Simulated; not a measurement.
## Forms of Ta₄In: one energy to predict

All numbers below come from DFT PBE, scalar-relativistic, plane waves, PAW. All cells share a 420 eV cutoff and Γ-centred k meshes spaced at most about 0.3 Å⁻¹ (about 0.25 or finer for metals, 2π included). No spin polarisation.

Temperature and zero-point effects are left out. Rows are sorted by volume; energies count from the lowest form computed. Coordination counts all near atoms (those within 1.25 times the shortest distance at each site; a plus sign parts nearer from farther groups; a slash parts the counts of unlike sites).

```tsv
row	form	source	atoms	coordination	V (Å³/atom)	gap on mesh (eV)	ΔE (meV/atom)
1	I4/mmm	invented	5	Ta 14, In 14	18.9	0	0
2	R-3m	invented	5	Ta 8+3/8+6, In 8+6	18.9	0	93
3	Fmmm	invented	5	Ta 14/8+6, In 8+6	18.9	0	16
4	I4/m	invented	5	Ta 14, In 8+6	19.1	0	?
5	Cmme	invented	10	Ta 14/8+6, In 6+6	19.3	0	38
```

The cell of row 4:

```
Ta In
1.0
    -3.69362    3.69362    1.74997
     3.69362   -3.69362    1.74997
     3.69362    3.69362   -1.74997
Ta In
4 1
Direct
  0.40359 0.81022 0.21382
  0.18978 0.40359 0.59337
  0.59641 0.18978 0.78618
  0.81022 0.59641 0.40663
  0.00000 0.00000 0.00000
```

Task: How far above the lowest form does the open row lie?

Result: 28 meV/atom, which puts it above row 3 and below row 5. Counting all near atoms, row 4 has Ta 14, In 8+6 and the lowest form (row 1) has Ta 14, In 14.

An observed structure of this formula, if there is one, may be missing.

For metals, differences of a few meV/atom aren't resolved. These runs have no spin–orbit coupling, which can matter for Ta. Cells relaxed within their symmetry can be saddle points. Some structure types and database cells were kept out of the candidates from the start, so a known form may be missing.
